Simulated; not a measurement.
# Structure search: one ScB2P3 candidate

Level of theory: DFT PBE, scalar-relativistic, plane waves, PAW. Cutoff 420 eV, Gaussian smearing, Γ-centred meshes. Cell and atoms relax first on a coarse mesh, the cell is then made exact in the group found at 0.06 to 0.08 Å, and last on a converged mesh; the steps can't lower the symmetry of their start. No spin polarisation.

The guess for ScB2P3 was proposed by analogy with related compounds (P3m1, No. 156). Its size is a guess.

```
CELL_PARAMETERS angstrom
3.45000 0.00000 0.00000
-1.72500 2.98779 0.00000
0.00000 0.00000 8.65000
ATOMIC_POSITIONS crystal
Sc 0.00000 0.00000 0.97000
B 0.00000 0.00000 0.69000
B 0.33333 0.66667 0.39000
P 0.00000 0.00000 0.46000
P 0.33333 0.66667 0.16000
P 0.66667 0.33333 0.77000
```

The zero of energy is the elements' standard structures at the same level; no fitted shifts are applied. The references include black phosphorus.

**Question.** Which structure results?

**Answer.** The symmetry stays P3m1 (No. 156). The volume per atom shrinks by 7.6 %, from 14.9 to 13.7 Å³. The shortest distance goes from 1.99 Å (B–P) to 1.95 Å (B–P). Conventional cell: a = 3.256 Å, c = 8.968 Å. Sc is surrounded by 6 P at 2.60–2.70 Å, 1 B at 2.62 Å and 6 Sc at 3.26 Å; B on its first site is surrounded by 4 P at 1.96–2.00 Å and 1 Sc at 2.62 Å; around B on its second site lie 4 P at 1.95–1.99 Å; around P on its first site lie 4 B at 1.96–1.99 Å; around P on its second site lie 1 B at 1.95 Å and 3 Sc at 2.60 Å; 1 more site not described.

```
Sc B P
1.0
     3.25626    0.00000    0.00000
    -1.62813    2.82000    0.00000
     0.00000    0.00000    8.96828
Sc B P
1 2 3
Direct
  0.00000 0.00000 0.97311
  0.00000 0.00000 0.68145
  0.33333 0.66667 0.39105
  0.00000 0.00000 0.46261
  0.33333 0.66667 0.17416
  0.66667 0.33333 0.75763
```

**Question.** Give its energy and gap.

**Answer.**

- Energy over the elements: −0.48 eV/atom
- Gap on the 12×12×4 mesh of the 6-atom cell: 0 eV (a metal)

Whether it is stable depends on the other phases of the system, which aren't compared here.

The last run used Gaussian smearing of 0.10 eV. The reference form of P is held partly by dispersion forces, which this level lacks. A later test with randomly moved atoms came back to the same energy, though modes that don't fit the test's cell weren't probed.

Wall-clock times with 6 atoms in the input, where recorded: PBE single point, 6.6 s; PBE cell relaxation (2 runs), 7 to 30 s each. They ran on one thread of Intel Xeon 6975P-C (Granite Rapids). Launch command: `dft run input.yaml --threads 1 --pin off --max-ram 2560MiB --backend cpu --events-out ev --progress --plain --runs-dir out`. Each time covers all that its run computed. The hosts were shared, so the times are rough. The program was a development build.
